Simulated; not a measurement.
## Equation of state of iridium, dhcp

These are results of DFT, r2SCAN, plane waves (500 eV) with PAW, scalar-relativistic, not measurements. The PAW files were generated under PBE, with cores re-solved for the functional.

The cell is scaled uniformly from the relaxed one, with fractional coordinates and shape fixed. Energies are extrapolated to zero smearing, pressures are those at the given smearing. Magnetic state: non-magnetic.

```json
{"V (Å³/atom)": "12.524", "E − E₀ (meV/atom)": "308.2", "P (GPa)": "66.01"}
{"V (Å³/atom)": "13.094", "E − E₀ (meV/atom)": "124.8", "P (GPa)": "38.51"}
{"V (Å³/atom)": "13.663", "E − E₀ (meV/atom)": "28.2", "P (GPa)": "16.89"}
{"V (Å³/atom)": "14.232", "E − E₀ (meV/atom)": "-0.1", "P (GPa)": "-0.11"}
{"V (Å³/atom)": "14.802", "E − E₀ (meV/atom)": "25.3", "P (GPa)": "-13.44"}
{"V (Å³/atom)": "15.371", "E − E₀ (meV/atom)": "92.7", "P (GPa)": "-23.84"}
{"V (Å³/atom)": "15.940", "E − E₀ (meV/atom)": "192.7", "P (GPa)": "-31.91"}
```

(1) Fit a third-order Birch-Murnaghan equation.

Answers

(1) V₀ = 14.22 Å³/atom, B₀ = 376 GPa, B₀′ = 5.1.

Time and hardware: 7 timed runs behind this (r2SCAN equation of state; inputs of 4 atoms) took 43 to 80 s of wall time each (median 58 s), on 2 threads of Arm Neoverse V1. The hosts were shared, and the program was a development build.
